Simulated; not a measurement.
Method: DFT PBE, scalar-relativistic, plane waves, PAW. All cells share a 420 eV cutoff and Γ-centred k meshes spaced at most about 0.3 Å⁻¹ (about 0.25 or finer for metals, 2π included). No spin polarisation.

Energies over the elements count from the elements' standard structures at the same level, with no fitted energy shifts.

These are static total energies at zero pressure. The comparison covers the computed candidates alone. These runs have no spin–orbit coupling, which can matter for Hf.

A search for YHf₂Ge₃ gave 4 distinct relaxed structures. Coordination counts Ge atoms around Hf and Y (those within 1.25 times the shortest such distance or 1.15 times the sum of covalent radii, 1.27 where that leaves under three; a plus sign parts nearer from farther groups; the shortest distance is added where it exceeds 1.18 times the sum of covalent radii). Cells relaxed within their symmetry can be saddle points.

Q: What is the best candidate for YHf₂Ge₃?

A: The one with space group P6/mmm (No. 191), reached from: TbB2Ru3 type (P6/mmm). It has a = 5.827 Å, c = 4.378 Å, 21.5 Å³/atom, no gap on the mesh. Y is surrounded by 6 Hf at 3.36 Å and 12 Ge at 3.64 Å; Hf has 6 Ge at 2.76 Å, 3 Hf at 3.36 Å and 3 Y at 3.36 Å; Ge has 4 Hf at 2.76 Å, 4 Ge at 2.91 Å and 4 Y at 3.64 Å. Its energy over the elements is −0.38 eV/atom. A negative formation energy is needed for stability but isn't enough: competing phases decide. An observed structure of this formula, if there is one, may be missing.

```
CELL_PARAMETERS angstrom
5.82709 0.00000 0.00000
-2.91355 5.04641 0.00000
0.00000 0.00000 4.37790
ATOMIC_POSITIONS crystal
Y 0.00000 0.00000 0.00000
Hf 0.33333 0.66667 0.00000
Hf 0.66667 0.33333 0.00000
Ge 0.50000 0.00000 0.50000
Ge 0.50000 0.50000 0.50000
Ge 0.00000 0.50000 0.50000
```

Q: How much higher is the P6/mmm structure with 32.3 Å³/atom and coordination Y 2+12 from 5.6 Å, Hf 1+6 (reached from: random cell)?

A: 1.78 eV/atom. It has no gap on its mesh. It holds Ge–Ge nets (shortest 2.58 Å).

Q: How much higher is the Cmmm structure with 21.6 Å³/atom and coordination Y 2+4, Hf 6 (reached from: CeGa2Cu3 type (Cmmm))?

A: 41 meV/atom. It has no gap on its mesh.
